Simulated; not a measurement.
input.yaml

```yaml
crystal:
  lattice:
    - [4.5459469204, 0.0, 0.0]
    - [-2.2729734602, 3.9369055173, 0.0]
    - [0.0, 0.0, 2.6124452529]
  atoms:
    - { symbol: Si, position: [1.0, 1.0, 0.0] }
    - { symbol: Si, position: [0.3333333333, 0.6666666667, 0.5] }
    - { symbol: Si, position: [0.6666666667, 0.3333333333, 0.5] }
hamiltonian:
  xc: pbesol
  pseudopotentials:
    kind: paw
    paw:
      Si: "pseudopotentials/Si.paw"
basis:
  ecutwfc: 420
  fft_grid_basis: typed
kpoints:
  mp_grid: { grid: [9, 9, 14], shift: [0, 0, 0] }
magnetization:
  spin_polarized: false
scf:
  occupations: { method: fermi_dirac, width: 0.1 }
  lower_state_search: "off"
output:
  stress: true
```

Output

```
Warning: the record states the generating functional pbe (its physics header spells it `PBE`), which answers neither for hamiltonian.xc's functional nor for the pbesol family's — results may be inconsistent (PPs are generated against a specific XC)
Engine: dft, aarch64-unknown-linux-gnu
Pseudopotentials: kind: paw
Pseudopotential: Si, paw, valence charge 4, recommended cutoff 420 eV (normal) 
Functional definition: PBEsol
  exchange = pbesol_x
  correlation = pbesol_c
Crystal: 3 atoms, lattice volume = 46.755 Å³
Basis set: ecut = 420 eV, 915 PW (Γ)
Bands: 10, of which v1, the nominal top of the filled ones, is band 6 counted from 1 (5 counted from 0)
Symmetry: 24 space group operations
Space group: P6/mmm (ITA 191), of the structure as read, at distance tolerance 3.6e-5 Å
k-points: 96 of 1134
Non-local potential: Si, projectors of the file, l = 0: 2, l = 1: 2, l = 2: 2
PAW form: soft (Blöchl's): semilocal exchange-correlation on the pseudo side does not see the compensation charge
PAW frozen core: Si, regenerated for the run's functional, and the local potential with it (the file was generated under x = pbe(κ = 0.804, μ = 0.2195149727645171), c = pbe(β = 0.06672455060314922))
PAW one-centre angular grid: Si, 110 points (default); XC on 64 Gauss nodes
Initial density: superposition of atomic densities (neutral atoms: chi_scale 0, normalization atom), corrected by the library's trained network
Initial wavefunctions: pseudopotential atomic-orbital guess
Functional: x = pbesol(κ = 0.804, μ = 0.12345679012345678), c = pbesol(β = 0.046)
SCF iter   1: F=—  HF=-1863.301225 eV  |F-HF|=—  |Δ(HF+E_count)|=         —  Δρ=1.62e-3  dr2=5.04e-4  ethr=1.77e-3  ⟨swp⟩=5.2  Hψ=6719  notcnv=0
SCF iter   2: F=—  HF=-1863.301497 eV  |F-HF|=—  |Δ(HF+E_count)|=   2.72e-4  Δρ=9.42e-4  dr2=1.87e-4  ethr=4.20e-6  ⟨swp⟩=2.1  Hψ=1963  notcnv=0
SCF iter   3: F=—  HF=-1863.301552 eV  |F-HF|=—  |Δ(HF+E_count)|=   5.46e-5  Δρ=5.14e-5  dr2=1.32e-6  ethr=1.56e-6  ⟨swp⟩=2.0  Hψ=1514  notcnv=0
SCF iter   4: F=—  HF=-1863.301553 eV  |F-HF|=—  |Δ(HF+E_count)|=   1.58e-6  Δρ=1.37e-5  dr2=3.48e-8  ethr=1.10e-8  ⟨swp⟩=2.4  Hψ=1519  notcnv=0
iter 5 did not close the SCF: its close was put off for the readings that it lacked (scf_convergence_deferred on its scf_iter line)
SCF iter   5: F=-1863.301553 eV  HF=-1863.301553 eV  |F-HF|=2.71e-10  |Δ(HF+E_count)|=   4.08e-8  Δρ=2.27e-6  dr2=1.79e-9  ethr=2.90e-10  ⟨swp⟩=2.1  Hψ=1565  notcnv=0
SCF iter   6: F=-1863.301553 eV  HF=-1863.301553 eV  |F-HF|=1.82e-12  |Δ(HF+E_count)|=  8.71e-10  Δρ=2.21e-7  dr2=1.42e-11  ethr=1.50e-11  ⟨swp⟩=1.4  Hψ=2920  notcnv=0
SCF 1 converged in 6 iterations: F = -1863.301553 eV  dr2 = 1.42e-11
SCF converged after 6 iterations
Free energy (F): -1863.301553 eV
Harris-Foulkes:  -1863.301553 eV  (|F-HF|=1.82e-12)
Internal energy: -1863.262091 eV  (E = F + TS)
E sigma→0 (E₀):  -1863.281822 eV
Entropy (-TS):   -0.039463 eV (-13.154 meV/atom)
Fermi energy:    9.573933 eV
--- Per-component energies (eV) ---
  E_band       = 50.144548
  E_kinetic    = 119.104588
  E_local      = -1.713998  (includes V_loc(G=0)·N_el)
  E_nonlocal   = 76.139601
  E_hartree    = 1.977094
  E_xc         = -165.287503
  E_vxc        = -141.946967  (∫ρ·V_xc dr)
  E_paw        = -1494.655879  (= ΣΔE_a)
  E_vpaw       = -5.392884  (= ΣTr[D̂ρ^β])
  E_aug_tail   = 0.000020  (compensation charges beyond the density's cutoff)
  E_ewald      = -398.920694
  E_core_change = 0.094682  (= ΣΔE_core)
  E_smearing   = -0.039463  (= −TS)
  E_closure    = 0.000000  (closes the sum)
  Σ components = -1863.301553   (vs F -1863.301553, Δ=0.00e0)
--- Stress (GPa, compression-positive) ---
       -7.394888       0.000000       0.000000
        0.000000      -7.394888       0.000000
        0.000000       0.000000      -5.441401
  P = ⅓ Tr σ = -6.7437 GPa (-67.437 kbar)
```

Run time: the PBEsol equation of state behind this (3 atoms in its input) took 1.7 s (wall time) on 2 threads of Arm Neoverse V1. The host was shared, and the program was a development build.
